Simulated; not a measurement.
An input:

```yaml
crystal:
  lattice:
    - [3.5419158457, 0.0, 0.0]
    - [-1.7709579229, 3.0673891004, 0.0]
    - [0.0, 0.0, 5.8227225708]
  atoms:
    - { symbol: Bi, position: [0.3333333333, 0.6666666667, 0.25] }
    - { symbol: Bi, position: [0.6666666667, 0.3333333333, 0.75] }
hamiltonian:
  xc: pbe
  pseudopotentials:
    kind: paw
    paw:
      Bi: "pseudopotentials/Bi.paw"
basis:
  ecutwfc: 420
  fft_grid_basis: typed
kpoints:
  mp_grid: { grid: [17, 17, 9], shift: [0, 0, 0] }
magnetization:
  spin_polarized: false
scf:
  occupations: { method: fermi_dirac, width: 0.1 }
```

and its output:

```
Engine: dft, x86_64-unknown-linux-gnu
Pseudopotentials: kind: paw
Pseudopotential: Bi, paw, valence charge 15, recommended cutoff 420 eV (normal) 
Functional definition: PBE
  parameter kappa = 0.804
  parameter beta = 0.06672455060314922
  exchange = pbe_x(kappa = kappa, mu = beta*pi^2/3)
  correlation = pbe_c(beta = beta)
Crystal: 2 atoms, lattice volume = 63.261 Å³
Basis set: ecut = 420 eV, 1237 PW (Γ)
Bands: 19, of which v1, the nominal top of the filled ones, is band 15 counted from 1 (14 counted from 0)
Symmetry: 24 space group operations
Space group: P63/mmc (ITA 194), of the structure as read, at distance tolerance 4.0e-5 Å
k-points: 165 of 2601
Non-local potential: Bi, projectors of the file, l = 0: 2, l = 1: 2, l = 2: 2, l = 3: 2
PAW form: soft (Blöchl's): semilocal exchange-correlation on the pseudo side does not see the compensation charge
PAW one-centre angular grid: Bi, 590 points (default); XC on 64 Gauss nodes
Initial density: superposition of atomic densities (neutral atoms: chi_scale 0, normalization atom), corrected by the library's trained network
Initial wavefunctions: pseudopotential atomic-orbital guess
Functional: x = pbe(κ = 0.804, μ = 0.2195149727645171), c = pbe(β = 0.06672455060314922)
SCF iter   1: F=—  HF=-24792.843377 eV  |F-HF|=—  |Δ(HF+E_count)|=         —  Δρ=1.27e-3  dr2=8.86e-4  ethr=1.77e-3  ⟨swp⟩=5.8  Hψ=14569  notcnv=0
SCF iter   2: F=—  HF=-24792.842344 eV  |F-HF|=—  |Δ(HF+E_count)|=   1.03e-3  Δρ=7.48e-4  dr2=2.94e-4  ethr=2.95e-6  ⟨swp⟩=2.2  Hψ=6895  notcnv=0
SCF iter   3: F=—  HF=-24792.842536 eV  |F-HF|=—  |Δ(HF+E_count)|=   1.92e-4  Δρ=3.14e-4  dr2=6.77e-5  ethr=9.81e-7  ⟨swp⟩=2.0  Hψ=3543  notcnv=0
SCF iter   4: F=—  HF=-24792.842560 eV  |F-HF|=—  |Δ(HF+E_count)|=   2.36e-5  Δρ=9.67e-5  dr2=3.40e-6  ethr=2.26e-7  ⟨swp⟩=2.0  Hψ=3899  notcnv=0
iter 5 did not close the SCF: its close was put off for the readings that it lacked (scf_convergence_deferred on its scf_iter line)
SCF iter   5: F=-24792.842561 eV  HF=-24792.842561 eV  |F-HF|=5.75e-8  |Δ(HF+E_count)|=   1.09e-6  Δρ=9.65e-6  dr2=4.06e-8  ethr=1.13e-8  ⟨swp⟩=2.0  Hψ=5586  notcnv=0
SCF iter   6: F=-24792.842561 eV  HF=-24792.842561 eV  |F-HF|=6.30e-9  |Δ(HF+E_count)|=   6.87e-8  Δρ=5.32e-6  dr2=9.68e-9  ethr=1.35e-10  ⟨swp⟩=1.0  Hψ=7795  notcnv=0
SCF 1 converged in 6 iterations: F = -24792.842561 eV  dr2 = 9.68e-9
SCF converged after 6 iterations
Free energy (F): -24792.842561 eV
Harris-Foulkes:  -24792.842561 eV  (|F-HF|=6.30e-9)
Internal energy: -24792.800935 eV  (E = F + TS)
E sigma→0 (E₀):  -24792.821748 eV
Entropy (-TS):   -0.041626 eV (-20.813 meV/atom)
Fermi energy:    11.587391 eV
--- Per-component energies (eV) ---
  E_band       = -171.531452
  E_kinetic    = 603.530892
  E_local      = -2822.920448  (includes V_loc(G=0)·N_el)
  E_nonlocal   = 1119.864624
  E_hartree    = 894.161226
  E_xc         = -302.753785
  E_vxc        = -288.651797  (∫ρ·V_xc dr)
  E_paw        = -21325.846573  (= ΣΔE_a)
  E_vpaw       = -571.680224  (= ΣTr[D̂ρ^β])
  E_aug_tail   = -0.000854  (compensation charges beyond the density's cutoff)
  E_ewald      = -2958.836018
  E_smearing   = -0.041626  (= −TS)
  E_closure    = 0.000000  (closes the sum)
  Σ components = -24792.842561   (vs F -24792.842561, Δ=0.00e0)
```

Launched by

```sh
dft run input.yaml --threads 1 --pin off --max-ram 3584MiB --backend cpu --events-out ev --progress --plain --runs-dir out
```

On 1 thread of Intel(R) Xeon(R) Platinum 8259CL CPU @ 2.50GHz (Skylake/Cascade Lake) (shared host) this took about 9.9 s of wall time and 9.9 s of CPU time.
